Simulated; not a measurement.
The cell of InCuO is invented: species swapped into a database cell of TiClO (Pmmn, No. 59), with In on the Ti sites and Cu on the Cl sites. Lengths were set from tabulated atomic sizes, so they are only a guess.

```
In Cu O
1.0
     3.27482    0.00000    0.00000
     0.00000    3.67206    0.00000
     0.00000    0.00000    7.78011
In Cu O
2 2 2
Direct
  0.00000 0.50000 0.12200
  0.50000 0.00000 0.87800
  0.50000 0.50000 0.32000
  0.00000 0.00000 0.68000
  0.50000 0.50000 0.93500
  0.00000 0.00000 0.06500
```

The calculation used an electronic-structure code, DFT PBE, scalar-relativistic, plane waves, PAW. Cutoff 420 eV, Gaussian smearing, Γ-centred meshes. Cell and atoms relax first on a coarse mesh, the cell is then made exact in the group found at 0.06 to 0.08 Å, and last on a converged mesh; the steps can't lower the symmetry of their start. Collinear spin, starting moments Cu 1.0 (×2) μB; the moments died out early, so the last step has no spin.

A guess keeps its type if space group and coordination stay and the shape of the cell changes little (axis ratios within about 15 %, angles within 6°); the volume may change.

Question: Does it keep its structure type, or change into something else?

Answer: It doesn't keep its type. The symmetry stays Pmmn (No. 59). The volume per atom shrinks by 4.1 %, from 15.6 to 15.0 Å³. The shortest distance goes from 1.89 Å (In–O) to 2.19 Å (In–O). Counting neighbours within 15 % of an atom's shortest distance, the start has Cu 2, In 2, O 2 and the end Cu 9, In 4, O 4. In detail, at the end around In lie 4 O at 2.19–2.21 Å and 4 Cu at 2.75–2.89 Å; Cu has 4 Cu at 2.68 Å, 4 In at 2.75–2.89 Å and 1 O at 2.83 Å; O has 4 In at 2.19–2.21 Å, 4 O at 2.74 Å and 1 Cu at 2.83 Å.

```
In Cu O
1.0
     3.42461    0.00000    0.00000
     0.00000    4.12508    0.00000
     0.00000    0.00000    6.35407
In Cu O
2 2 2
Direct
  0.00000 0.50000 0.17125
  0.50000 0.00000 0.82875
  0.50000 0.50000 0.50973
  0.00000 0.00000 0.49027
  0.50000 0.50000 0.95517
  0.00000 0.00000 0.04483
```

The zero of energy is the elements' standard structures at the same level (O₂ as a molecule); no fitted shifts are applied.

Question: At what energy does it end?

Answer: −0.65 eV/atom. It lies below the elements, which doesn't yet make it stable against other compounds or structures.

The last run used a 10×8×6 mesh (in the run's order of axes) for its 6-atom cell and Gaussian smearing of 0.10 eV. No Hubbard U is applied to the 3d shell of Cu. A structure relaxed within its symmetry needn't be a true minimum.

Time and hardware: of two of the runs behind this (PBE cell relaxation; inputs of 6 atoms), the shorter needed 5.9 min of wall time and the longer 8.9 min, on one thread of Intel Xeon at 2.5 GHz (Skylake/Cascade Lake). Launch command: `dft run input.yaml --threads 1 --pin off --max-ram 2560MiB --backend cpu --events-out ev --progress --plain --runs-dir out`. The hosts were shared, so the times are rough. The program was a development build.
